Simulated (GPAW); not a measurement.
## ZrAs in GPAW: convergence with plane-wave cutoff (eV)

Input of the first run (plane-wave cutoff (eV) 200); the others differ in this setting and in those tied to it:

run.py

```python
from ase.dft.bandgap import bandgap
from ase.io import read, write
from ase.units import GPa
from gpaw import GPAW, PW

atoms = read('POSCAR')

calc = GPAW(mode=PW(200),
            xc='MGGA_X_R2SCAN+MGGA_C_R2SCAN',
            kpts={'size': (8, 8, 4), 'gamma': True},
            occupations={'name': 'fermi-dirac', 'width': 0.05},
            nbands=19,
            convergence={'density': 1e-05, 'energy': 1e-05},
            maxiter=100,
            txt='gpaw.txt')
atoms.calc = calc
energy = atoms.get_potential_energy()
forces = atoms.get_forces()
stress = atoms.get_stress()
calc.write('gs.gpw')
write('result.traj', atoms)
print(f'Energy: {energy:.6f} eV')
print('Forces (eV/A):')
print(forces.round(4))
print('Stress (GPa):', (stress / GPa).round(3))
print('Fermi level:', round(calc.get_fermi_level(), 4), 'eV')
print(f'Gap: {bandgap(calc)[0]:.4f} eV, direct: {bandgap(calc, direct=True)[0]:.4f} eV')
```

File POSCAR:

```
ZrAs
1.0
    3.1038001523      0.0000000000      0.0000000000
   -1.5519000762      2.6879697802      0.0000000000
    0.0000000000      0.0000000000      5.4010800000
Zr As
1 1
Direct
    0.0000000000      0.0000000000      0.0000000000
    0.0000000000      0.0000000000      0.5000000000
```

Potentials or basis: GPAW PAW data sets (gpaw-data 1.2.1), pw.

Run with:

```bash
$ OMP_NUM_THREADS=1 python run.py
```

The cell was built by a generator and needn't be a form met in nature.

Hardware: 1 thread of Arm Neoverse V1, with other jobs on the host.

Q: The values tried are 200, 250, 300, 350, 400, 500, 600, 800, 1000, loosest first. From which on does the energy stay within 1 meV/atom of the tightest run that finished?

A: From 800 on.

```csv
plane-wave cutoff (eV),"energy less the tightest run, at zero smearing (meV/atom)",pressure (GPa),SCF cycles,CPU time (s),peak memory (GiB)
200,188.83,-2.90,11,16,0.25
250,113.70,-1.15,11,15,0.25
300,86.80,-1.02,11,23,0.26
350,60.98,-1.27,11,24,0.26
400,35.80,-1.19,11,26,0.26
500,9.33,-0.70,11,52,0.28
600,2.35,-0.48,11,52,0.29
800,0.23,-0.40,11,88,0.31
1000,0.00,-0.39,11,110,0.34
```

Against the tightest run, the pressure stays within 0.1 GPa from 600 on. The tightest run that finished is the yardstick and may itself not be fully converged.

Caveat, for the tightest run too: the PAW data sets were made with another functional, which shifts forces and pressure a little.
